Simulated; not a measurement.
## SnO₂ at a changed volume — ¹⁷O NMR of the central transition

Cell: a measured structure from the Crystallography Open Database (COD), relaxed with PBE at fixed cell and then changed (volume scaled by 0.94, ions relaxed).

```cif
data_SnO2
_symmetry_space_group_name_H-M 'P4_2/mnm'
_symmetry_Int_Tables_number 136
_cell_length_a 4.6413
_cell_length_b 4.6413
_cell_length_c 3.1215
_cell_angle_alpha 90.000
_cell_angle_beta 90.000
_cell_angle_gamma 90.000
loop_
_atom_site_label
_atom_site_type_symbol
_atom_site_symmetry_multiplicity
_atom_site_Wyckoff_symbol
_atom_site_fract_x
_atom_site_fract_y
_atom_site_fract_z
Sn Sn 2 a 0.0000 0.0000 0.0000
O O 4 f 0.3043 0.3043 0.0000
```

One atom of each set is listed.

All values are calculated (DFT, PBE, plane waves and PAW, scalar-relativistic, 420 eV cutoff, Γ-centred 7×7×9 k-points, Fermi–Dirac smearing 0.02 eV), not measured.

¹⁷O has I = 5/2 and Q = -25.58 mb (Pyykkö 2018); at 23.5 T its Larmor frequency is ν₀ = 135.7 MHz. Only the quadrupole interaction is simulated: positions count from each site's isotropic chemical shift, and J coupling is left out, as are shift anisotropy and dipolar coupling, which fast spinning averages.

Question: Simulate the second-order pattern (fast magic-angle spinning, Gaussian broadening 0.09 kHz) of site O (3 Sn at 2.00–2.02 Å).

Answer: The calculation gives C_Q = 6.07 MHz and η = 0.15, so ν_Q = 0.910 MHz and the centre of gravity lies at -12.1 ppm (-1.64 kHz).

(offset (kHz), height): (-4.238, 0), (-4.063, 4), (-3.888, 7), (-3.713, 7), (-3.538, 7), (-3.363, 7), (-3.188, 8), (-3.013, 8), (-2.839, 10), (-2.664, 43), (-2.489, 76), (-2.314, 74), (-2.139, 56), (-1.964, 50), (-1.789, 48), (-1.615, 48), (-1.440, 49), (-1.265, 52), (-1.090, 59), (-0.915, 76), (-0.740, 100), (-0.565, 70), (-0.390, 22), (-0.216, 0)

At O V_zz stands upright on the plane through its three neighbours (within 1°).

Without spin–orbit coupling (the program notes it for Sn) the gradients can shift by some per cent, and by up to a factor of two, as the program warns. At this changed cell the PBE pressure is 27 GPa.

The relaxation (3 steps) took 14 s of wall time (12 s of CPU time) and 0.46 GiB at its peak, on 1 thread of Intel Xeon 6975P-C (Granite Rapids) (x86_64; 16 cores open to the job, memory cap 3.0 GiB, no GPU), a shared host with a load of 2.1 a core.
